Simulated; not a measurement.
These are results of DFT PBE, scalar-relativistic, plane waves, PAW, not measurements. Settings: cutoff 420 eV, Γ-centred meshes spaced at most about 0.3 Å⁻¹, and about 0.25 Å⁻¹ or finer for metals (2π included), Gaussian smearing. Spin is collinear in cells that carry moments; the others ran without spin or lost their moments.

Temperature and zero-point effects are left out.

Two forms of Ca3Zr2N were relaxed alike.

A. (no moments)

```cif
data_structure
_symmetry_space_group_name_H-M 'P4/mmm'
_symmetry_Int_Tables_number 123
_cell_length_a 3.0888
_cell_length_b 3.0888
_cell_length_c 14.5638
_cell_angle_alpha 90.000
_cell_angle_beta 90.000
_cell_angle_gamma 90.000
_cell_volume 138.95
loop_
_atom_site_label
_atom_site_type_symbol
_atom_site_symmetry_multiplicity
_atom_site_Wyckoff_symbol
_atom_site_fract_x
_atom_site_fract_y
_atom_site_fract_z
_atom_site_occupancy
Ca1 Ca 2 g 0.00000 0.00000 0.90984 1
Ca2 Ca 1 b 0.00000 0.00000 0.50000 1
Zr1 Zr 2 h 0.50000 0.50000 0.31086 1
N1 N 1 c 0.50000 0.50000 0.00000 1
```

B. (parallel moments up to 0.2 μB)

```cif
data_structure
_symmetry_space_group_name_H-M 'P-3m1'
_symmetry_Int_Tables_number 164
_cell_length_a 3.3646
_cell_length_b 3.3646
_cell_length_c 15.2706
_cell_angle_alpha 90.000
_cell_angle_beta 90.000
_cell_angle_gamma 120.000
_cell_volume 149.72
loop_
_atom_site_label
_atom_site_type_symbol
_atom_site_symmetry_multiplicity
_atom_site_Wyckoff_symbol
_atom_site_fract_x
_atom_site_fract_y
_atom_site_fract_z
_atom_site_occupancy
Ca1 Ca 1 b 0.00000 0.00000 0.50000 1
Ca2 Ca 2 d 0.33333 0.66667 0.08537 1
Zr1 Zr 2 d 0.33333 0.66667 0.69124 1
N1 N 1 a 0.00000 0.00000 0.00000 1
```

Question: Which would you expect to be lower, and how large is the difference?

Answer: B is lower, by 176 meV/atom. A has space group P4/mmm (No. 123), 23.2 Å³/atom and no gap on its mesh; B has space group P-3m1 (No. 164), 25.0 Å³/atom and no gap. Counting Ca or Zr atoms around N (for each partner element, those within 1.25 times its shortest distance or 1.15 times the sum of covalent radii, where it is the nearest in units of that sum or under 1.3), A has N 8 and B has N 6. Their magnetic states differ too, which can make part of the margin. The lower one is the more open, so pressure narrows the difference. In A, around Ca on a site of symmetry 4mm lie 4 N at 2.55 Å, 1 Ca at 2.63 Å and 4 Ca at 3.09 Å; Zr has 4 Zr at 3.09 Å and 4 Ca at 3.52 Å; around N lie 8 Ca at 2.55 Å and 4 N at 3.09 Å; 1 more site not described. In B, Ca on a site of symmetry -3m has 6 Ca at 3.36 Å and 6 Zr at 3.51 Å; around Zr lie 6 Zr at 3.36 Å, 3 Ca at 3.51 Å and 3 Ca at 3.93 Å; around N lie 6 Ca at 2.34 Å; 1 more site not described. Both come from invented guesses.

A magnetic state wasn't ruled out in cells without spin, among them P4/mmm. Another magnetic order may lie lower. Cells relaxed within their symmetry can be saddle points.
